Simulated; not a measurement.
All numbers below come from an electronic-structure code, DFT PBE, scalar-relativistic, plane waves, PAW. Settings: cutoff 420 eV, Γ-centred meshes spaced at most about 0.3 Å⁻¹, and about 0.25 Å⁻¹ or finer for metals (2π included), Gaussian smearing. No spin polarisation.

Temperature and zero-point effects are left out.

Two relaxed structures of CaSc2:

A.

```
CELL_PARAMETERS angstrom
0.00000 4.51757 4.51757
4.51757 0.00000 4.51757
4.51757 4.51757 0.00000
ATOMIC_POSITIONS crystal
Ca 0.00000 0.00000 0.00000
Ca 0.25000 0.25000 0.25000
Sc 0.62500 0.62500 0.62500
Sc 0.12500 0.62500 0.62500
Sc 0.62500 0.62500 0.12500
Sc 0.62500 0.12500 0.62500
```

B.

```
CELL_PARAMETERS angstrom
8.18932 0.00000 0.00000
0.00000 8.18932 0.00000
0.00000 0.00000 3.17540
ATOMIC_POSITIONS crystal
Ca 0.00000 0.00000 0.00000
Ca 0.50000 0.50000 0.50000
Sc 0.25359 0.25359 0.00000
Sc 0.24641 0.75358 0.50000
Sc 0.74642 0.74642 0.00000
Sc 0.75358 0.24641 0.50000
```

Problem. Which form is favoured at zero pressure, and by what margin per atom?

Solution. A is lower, by 0.85 eV/atom. A has the cubic Laves (C15) type, space group Fd-3m (No. 227), 30.7 Å³/atom and no gap on its mesh; B has space group P4_2/mnm (No. 136), 35.5 Å³/atom and no gap. Counting all near atoms (those within 1.25 times the shortest distance at each site; a plus sign parts nearer from farther groups), A has Ca 16, Sc 6+6 and B has Ca 8, Sc 5. The denser one is the lower, and pressure would at first widen the difference. Even the lower one lies +0.22 eV/atom against the reference forms of the elements (uncorrected), so neither is stable at this level. In A, Ca has 12 Sc at 3.75 Å and 4 Ca at 3.91 Å; Sc is surrounded by 6 Sc at 3.19 Å and 6 Ca at 3.75 Å. In B, around Ca lie 2 Sc at 2.94 Å, 2 Ca at 3.18 Å and 4 Sc at 3.27 Å; Sc is surrounded by 1 Ca at 2.94 Å, 2 Sc at 3.18 Å and 2 Ca at 3.27 Å. Both come from invented guesses. The lowest form computed isn't among them: it has space group R-3m (No. 166), 29.0 Å³/atom and lies 60 meV/atom below the best shown.

Cells relaxed within their symmetry can be saddle points. Some types were kept out of the candidates beforehand, so the set may lack a known form.
